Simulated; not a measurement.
Single sheet of SnO2 (a trial structure of the 1T type):

```
CELL_PARAMETERS angstrom
3.21541 0.00000 0.00000
-1.60771 2.78463 0.00000
0.00000 0.00000 32.00000
ATOMIC_POSITIONS crystal
Sn 0.00000 0.00000 0.50000
O 0.33333 0.66667 0.53174
O 0.66667 0.33333 0.46826
```

Method: DFT PBE+D3(BJ), scalar-relativistic, plane waves, PAW. Plane waves to 420 eV, a k mesh through Γ of 9×9×1 on the computed 6-atom cell and Gaussian smearing (0.02 eV); no spin polarisation. The sheet is isolated along c (Coulomb cut-off).

Two copies are stacked at this cell; shifts count in fractions of a and b, turns are about the origin, and heights relax. Binding counts from two free sheets, negative where bound; one atom of each layer keeps its place in the plane.

Question: What binding, spacing and gap does each stacking have?

Answer:
| stacking | binding (meV/Å²) | centre to centre (Å) | between outer atoms (Å) | gap (mesh and path) |
| --- | --- | --- | --- | --- |
| Upper layer shifted by (0, 0) | -18.4 | 4.63 | 2.61 | 2.34 eV |
| Upper layer shifted by (0.333, 0.667) | -24.0 | 4.39 | 2.37 | 2.29 eV |
| Upper layer shifted by (0.667, 0.333) | -12.1 | 5.19 | 3.16 | 2.37 eV |
| Upper layer shifted by (0.5, 0) | -15.5 | 4.89 | 2.87 | 2.28 eV |
| Upper layer turned by 180 degrees and shifted by (0, 0) | -11.9 | 5.20 | 3.18 | 2.37 eV |
| Upper layer turned by 180 degrees and shifted by (0.333, 0.667) | -21.2 | 4.49 | 2.47 | 2.29 eV |
| Upper layer turned by 180 degrees and shifted by (0.667, 0.333) | -21.2 | 4.49 | 2.47 | 2.29 eV |
| Upper layer turned by 180 degrees and shifted by (0.5, 0) | -18.9 | 4.65 | 2.62 | 2.28 eV |

An odd mesh misses points on the zone edge, so a gap read on it can be too wide.

Wall times, where recorded: PBE+D3(BJ) cell relaxation (3 atoms), 19 s on one thread of Arm Neoverse V1; PBE+D3(BJ) relaxation (8 runs, 6 atoms), 51 s to 3.6 min each on one thread (processor not recorded). The times give a sense of scale, and aren't a controlled comparison. Some hosts were shared with other jobs. The program was a development build.
